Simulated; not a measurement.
input.yaml

```yaml
crystal:
  lattice:
    - [0.0, 3.0191365693, 3.0191365693]
    - [3.0191365693, 0.0, 3.0191365693]
    - [3.0191365693, 3.0191365693, 0.0]
  atoms:
    - { symbol: Sr, position: [0.0, 0.0, 0.0] }
hamiltonian:
  xc: pbe
  pseudopotentials:
    kind: paw
    paw:
      Sr: "pseudopotentials/Sr.paw"
basis:
  ecutwfc: 420
  fft_grid_basis: typed
kpoints:
  mp_grid: { grid: [5, 5, 5], shift: [0, 0, 0] }
magnetization:
  spin_polarized: false
scf:
  occupations: { method: fermi_dirac, width: 0.1 }
```

Output

```
Engine: dft, aarch64-unknown-linux-gnu
Pseudopotentials: kind: paw
Pseudopotential: Sr, paw, valence charge 10, recommended cutoff 420 eV (normal) 
Functional definition: PBE
  parameter kappa = 0.804
  parameter beta = 0.06672455060314922
  exchange = pbe_x(kappa = kappa, mu = beta*pi^2/3)
  correlation = pbe_c(beta = beta)
Crystal: 1 atoms, lattice volume = 55.040 Å³
Basis set: ecut = 420 eV, 1067 PW (Γ)
Bands: 9, of which v1, the nominal top of the filled ones, is band 5 counted from 1 (4 counted from 0)
Symmetry: 48 space group operations
Space group: Fm-3m (ITA 225), of the structure as read, at distance tolerance 3.8e-5 Å
k-points: 10 of 125
Non-local potential: Sr, projectors of the file, l = 0: 3, l = 1: 2, l = 2: 2
PAW form: soft (Blöchl's): semilocal exchange-correlation on the pseudo side does not see the compensation charge
PAW one-centre angular grid: Sr, 110 points (default); XC on 64 Gauss nodes
Initial density: superposition of atomic densities (neutral atoms: chi_scale 0, normalization atom), corrected by the library's trained network
Initial wavefunctions: pseudopotential atomic-orbital guess
Functional: x = pbe(κ = 0.804, μ = 0.2195149727645171), c = pbe(β = 0.06672455060314922)
SCF iter   1: F=—  HF=-3544.245183 eV  |F-HF|=—  |Δ(HF+E_count)|=         —  Δρ=7.70e-4  dr2=3.76e-4  ethr=1.77e-3  ⟨swp⟩=6.5  Hψ=763  notcnv=0
SCF iter   2: F=—  HF=-3544.245847 eV  |F-HF|=—  |Δ(HF+E_count)|=   6.64e-4  Δρ=3.18e-4  dr2=6.93e-5  ethr=3.76e-6  ⟨swp⟩=2.9  Hψ=250  notcnv=0
SCF iter   3: F=—  HF=-3544.245893 eV  |F-HF|=—  |Δ(HF+E_count)|=   4.63e-5  Δρ=5.04e-5  dr2=9.11e-7  ethr=6.93e-7  ⟨swp⟩=1.1  Hψ=94  notcnv=0
iter 4 did not close the SCF: its close was put off for the readings that it lacked (scf_convergence_deferred on its scf_iter line)
SCF iter   4: F=-3544.245894 eV  HF=-3544.245894 eV  |F-HF|=1.34e-8  |Δ(HF+E_count)|=   6.14e-7  Δρ=1.62e-5  dr2=3.51e-8  ethr=9.11e-9  ⟨swp⟩=1.9  Hψ=109  notcnv=0
iter 5 did not close the SCF: its close was put off for the readings that it lacked (scf_convergence_deferred on its scf_iter line)
SCF iter   5: F=-3544.245894 eV  HF=-3544.245894 eV  |F-HF|=2.02e-10  |Δ(HF+E_count)|=   1.66e-8  Δρ=1.06e-6  dr2=6.89e-10  ethr=3.51e-10  ⟨swp⟩=2.5  Hψ=148  notcnv=0
SCF iter   6: F=-3544.245894 eV  HF=-3544.245894 eV  |F-HF|=8.64e-12  |Δ(HF+E_count)|=  2.08e-10  Δρ=6.40e-7  dr2=7.36e-11  ethr=6.89e-12  ⟨swp⟩=1.0  Hψ=274  notcnv=0
SCF 1 converged in 6 iterations: F = -3544.245894 eV  dr2 = 7.36e-11
SCF converged after 6 iterations
Free energy (F): -3544.245894 eV
Harris-Foulkes:  -3544.245894 eV  (|F-HF|=8.64e-12)
Internal energy: -3544.214936 eV  (E = F + TS)
E sigma→0 (E₀):  -3544.230415 eV
Entropy (-TS):   -0.030958 eV (-30.958 meV/atom)
Fermi energy:    4.970975 eV
--- Per-component energies (eV) ---
  E_band       = -136.304880
  E_kinetic    = 241.412976
  E_local      = -771.100579  (includes V_loc(G=0)·N_el)
  E_nonlocal   = 202.857759
  E_hartree    = 195.239164
  E_xc         = -171.225507
  E_vxc        = -159.247093  (∫ρ·V_xc dr)
  E_paw        = -2694.716054  (= ΣΔE_a)
  E_vpaw       = -40.706149  (= ΣTr[D̂ρ^β])
  E_aug_tail   = -0.000001  (compensation charges beyond the density's cutoff)
  E_ewald      = -546.682693
  E_smearing   = -0.030958  (= −TS)
  E_closure    = -0.000000  (closes the sum)
  Σ components = -3544.245894   (vs F -3544.245894, Δ=0.00e0)
```

Cost: the run behind this needed 0.4 s of wall time on 4 threads (processor not recorded). The program was a development build.
